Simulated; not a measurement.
The calculation used DFT PBE, scalar-relativistic, plane waves, PAW. All cells share a 420 eV cutoff and Γ-centred k meshes spaced at most about 0.3 Å⁻¹ (about 0.25 or finer for metals, 2π included). No spin polarisation in the final relaxations.

These are static total energies at zero pressure.

Two relaxed structures of B:

1. Space group P-4m2 (No. 115), tetragonal, a = 3.312 Å, c = 4.298 Å. B on a site of symmetry m has 3 B at 1.65–1.69 Å and 2 B at 1.80 Å; B on a site of symmetry -4m2 has 4 B at 1.69 Å.

2. Space group C222 (No. 21), orthorhombic, a = 4.449 Å, b = 5.127 Å, c = 3.097 Å. Around B on a site of symmetry 222 lie 4 B at 1.68 Å; B on a site of symmetry 1 has 5 B at 1.68–1.89 Å.

Question: Which form is favoured at zero pressure, and by what margin per atom?

Answer: Cell 2 is lower, by 59 meV/atom. Cell 1 has space group P-4m2 (No. 115), 9.4 Å³/atom and no gap on its mesh; cell 2 has space group C222 (No. 21), 7.1 Å³/atom and no gap. The denser one is the lower, and pressure would at first widen the difference. Both come from invented guesses. A third cell relaxed alike, in Cmcm, lies 270 meV/atom below the lower of the two. The part of the Crystallography Open Database at hand lists B in space groups No. 58, 134, 166; no cell shown has one of them.

Cells relaxed within their symmetry can be saddle points.

Time and hardware: 3 of the runs behind this (PBE cell relaxation; inputs of 4 to 5 atoms) took 2.2 to 3.8 min of wall time each, on one thread of AMD EPYC (Zen 3) or Intel Xeon at 2.5 GHz (Skylake/Cascade Lake). Launch command: `dft run input.yaml --threads 1 --pin off --max-ram 2560MiB --backend cpu --events-out ev --progress --plain --runs-dir out`. The hosts were shared, so the times are rough. The program was a development build.
